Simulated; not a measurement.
## Relaxation of RaGaGeH (space group P3m1, from a cell of BaGaGeH), step by step

Level of theory: DFT, PBE, scalar-relativistic, no spin polarisation; plane waves to 600 eV with PAW datasets, 10×10×6 k-mesh, Gaussian smearing of 0.05 eV; PAW files: the program's generated set soft_2.

The structure was built from a prototype; whether the compound forms in it isn't claimed.

```yaml
crystal:
  lattice:
    - [4.4639693753, 0.0, 0.0]
    - [-2.2319846876, 3.8659108807, 0.0]
    - [0.0, 0.0, 5.3768044102]
  atoms:
    - { symbol: Ra, position: [0.3333333333, 0.6666666667, 0.006396418] }
    - { symbol: Ga, position: [0.0, 0.0, 0.5509964267] }
    - { symbol: Ge, position: [0.6666666667, 0.3333333333, 0.4492842077] }
    - { symbol: H, position: [0.0, 0.0, 0.8732229474] }
basis:
  ecutwfc: 600
  ecutrho_ratio: 5
kpoints:
  mp_grid: { grid: [10, 10, 6] }
hamiltonian:
  xc: pbe
scf:
  occupations: { method: gaussian, width: 0.05 }
output:
  forces: true
  stress: true
  eigenvalues: true
relax:
  f_tol: 0.01
  max_steps: 40
  cell: { stress_tol: 0.1, fix: [volume] }
```

Launched as:
```sh
dft run input.yaml --threads 2 --pin off --max-ram 3072MiB --backend cpu --events-out ev --progress --plain --runs-dir out
```

Positions (Å) and forces (eV/Å) at the first step:

```xyz
4
Lattice="4.464 0.000 0.000 -2.232 3.866 0.000 0.000 0.000 5.377" Properties=species:S:1:pos:R:3:forces:R:3 pbc="T T T"
Ra    0.000    2.577    0.034    0.000    0.000   -0.008
Ga    0.000    0.000    2.963    0.000    0.000   -0.031
Ge    2.232    1.289    2.416    0.000    0.000    0.020
H     0.000    0.000    4.695    0.000    0.000    0.019
```

Q: Where does the relaxation end?

A: After 6 further evaluations the energy is 1.2 meV/atom lower and the largest force component 0.003 eV/Å; space group P3m1.
```xyz
4
Lattice="4.431 0.000 0.000 -2.215 3.837 0.000 0.000 0.000 5.457" Properties=species:S:1:pos:R:3 pbc="T T T"
Ra    0.000    2.558    0.034
Ga    0.000    0.000    3.007
Ge    2.215    1.279    2.466
H     0.000    0.000    4.752
```

The course:

```
step  E − E(end) (meV/atom)  largest force component (eV/Å)  P (GPa)  a (Å)  b (Å)  c (Å)  accepted
   1                   1.21                           0.031    -0.17  4.464  4.464  5.377       yes
   2                   0.23                           0.104    -0.01  4.435  4.435  5.448       yes
   3                   1.54                           0.165     0.03  4.416  4.416  5.493        no
   4                   0.04                           0.031    -0.04  4.431  4.431  5.458       yes
   5                   0.01                           0.018    -0.03  4.431  4.431  5.458       yes
   6                   0.00                           0.003    -0.04  4.431  4.431  5.457       yes
   7                   0.00                           0.003    -0.04  4.431  4.431  5.457       yes
```

Late in the path the plane-wave basis is renewed for the changed cell, which shifts energy and pressure at the same geometry (Pulay error), so rows before the renewal hold an offset.

Step 4 in full:

```xyz
4
Lattice="4.431 0.000 0.000 -2.215 3.837 0.000 0.000 0.000 5.458" Properties=species:S:1:pos:R:3:forces:R:3 pbc="T T T"
Ra    0.000    2.558    0.037    0.000    0.000   -0.005
Ga    0.000    0.000    3.006    0.000    0.000   -0.005
Ge    2.215    1.279    2.471    0.000    0.000   -0.021
H     0.000    0.000    4.746    0.000    0.000    0.031
```

Cost: 110 s on 2 threads of Arm Neoverse V2, with other jobs on the host, peak memory 0.73 GiB.

For elements this heavy, spin–orbit coupling would shift levels and gaps; it isn't included here.
